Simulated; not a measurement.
The calculation used an electronic-structure code, DFT PBE, scalar-relativistic, plane waves, PAW. All cells share a 420 eV cutoff and Γ-centred k meshes spaced at most about 0.3 Å⁻¹ (2π included). No spin polarisation in the final relaxations.

Temperature and zero-point effects are left out.

Two relaxed structures of Ga2O3:

A. Space group P-3m1 (No. 164), trigonal, a = 3.024 Å, c = 7.643 Å. Around Ga lie 3 O at 1.90 Å and 3 O at 2.25 Å; O on a site of symmetry -3m has 6 Ga at 2.25 Å; O on a site of symmetry 3m is surrounded by 3 Ga at 1.90 Å.

B. Space group P-1 (No. 2), triclinic, a = 3.047 Å, b = 5.301 Å, c = 7.571 Å, α = 91.1°, β = 90.3°, γ = 90.1°. Ga on its first site has 4 O at 1.89–1.99 Å and 1 O at 2.33 Å; Ga on its second site is surrounded by 4 O at 1.89–1.99 Å and 1 O at 2.33 Å; around O on its first site lie 2 Ga at 1.99 Å; around O on its second site lie 3 Ga at 1.89–1.92 Å; O on its third site has 3 Ga at 1.89–1.93 Å.

Question: Which is lower in energy, and by how much?

Answer: B is lower, by 11 meV/atom. A has space group P-3m1 (No. 164), 12.1 Å³/atom and a gap of 2.61 eV on its mesh; B has space group P-1 (No. 2), 12.2 Å³/atom and a gap of 2.45 eV. Counting O atoms around Ga (those within 1.25 times the shortest such distance or 1.15 times the sum of covalent radii, 1.27 where that leaves under three; a plus sign parts nearer from farther groups), A has Ga 3+3 and B has Ga 4+1. Both come from invented guesses. The part of the Crystallography Open Database at hand lists Ga2O3 in space groups No. 12, 60, 167; no cell shown has one of them.

No dispersion correction is applied, so the spacing and binding between layers, chains or molecules are poorly described (P-3m1, P-1), and this can change margins and order among such cells. Kohn–Sham gaps at this level usually fall short of measured ones. Cells relaxed within their symmetry can be saddle points. The P-1 cell of Ga2O3 came from shaking the P-3m1 one.

Time and hardware: of two of the runs behind this (PBE cell relaxation; inputs of 5 to 10 atoms), the shorter took 20 s of wall time and the longer 4.1 min, on one thread of AMD EPYC 7B13 (Zen 3). Launch command: `dft run input.yaml --threads 1 --pin off --max-ram 2560MiB --backend cpu --events-out ev --progress --plain --runs-dir out`. The hosts were shared, so the times are rough. The program was a development build.
